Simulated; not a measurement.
Sc3GaN4, ordered on the rocksalt lattice (I4/mmm) with 8 atoms a cell, relaxed with r2SCAN. The symmetry is I4/mmm (No. 139, tetragonal); a = 4.459 Å, c = 8.824 Å in the conventional setting, 10.97 Å³ an atom. Sc has 6 N at 2.21–2.23 Å; N has 4 Sc at 2.21–2.23 Å and 2 Ga at 2.23 Å; Sc has 6 N at 2.23 Å; N has 1 Ga at 2.18 Å and 5 Sc at 2.23 Å; Ga has 6 N at 2.18–2.23 Å.

3 runs of a PAW code on this cell differ in the functional (and in the settings that go with it). Levels are in eV from each run's valence top; v1 is the last filled band, c1 the first empty one.

Run A, mean stress -1.6 GPa (compression positive):
```tsv
point	v4	v3	v2	v1	c1	c2
Γ	-1.34	-0.03	0.00	0.00	2.31	3.33
X	-2.90	-2.02	-1.78	-0.46	6.34	6.46
P	-2.62	-2.62	-1.37	-0.48	5.94	6.34
N	-2.16	-2.01	-1.35	-0.61	4.24	5.66
```

Run B, mean stress +3.2 GPa (compression positive):
```tsv
point	v4	v3	v2	v1	c1	c2
Γ	-1.11	-0.01	0.00	0.00	0.57	1.55
X	-2.57	-1.67	-1.67	-0.53	4.01	4.14
P	-2.26	-2.26	-1.30	-0.55	3.70	4.19
N	-1.90	-1.80	-1.15	-0.61	2.27	3.53
```

Run C, mean stress -1.5 GPa (compression positive):
```tsv
point	v4	v3	v2	v1	c1	c2
Γ	-1.31	-0.03	0.00	0.00	1.63	2.67
X	-2.85	-1.97	-1.74	-0.45	5.62	5.73
P	-2.57	-2.57	-1.34	-0.47	5.22	5.62
N	-2.12	-1.96	-1.32	-0.60	3.53	4.93
```

Problem. Match the runs to PBE, HSE06, PBE0.

Solution. A is PBE0, B is PBE, C is HSE06. In order of the gap: PBE 0.57, HSE06 1.63, PBE0 2.31 eV.

No spin polarisation. The prototype was imposed, so other structures may be more stable.

Spin-orbit coupling is left out.

The program warns that its thresholds are loose for a hybrid's stress.

Wall times with 8 atoms in the input: PBE band structure, 7 s on 2 threads; r2SCAN relaxation, 37 s on 2 threads; PBE relaxation, 38 s on 2 threads; HSE06 single point, 2.2 min on one NVIDIA H100 GPU, with 2 threads; PBE0 single point, 2.3 min on one NVIDIA H100 GPU, with 2 threads. They ran on 2 threads of AMD EPYC 7R13 (Zen 3), plus one NVIDIA H100 GPU for 2 of the runs. This isn't a like-for-like benchmark. The hosts were shared with other jobs. The program was a development build.
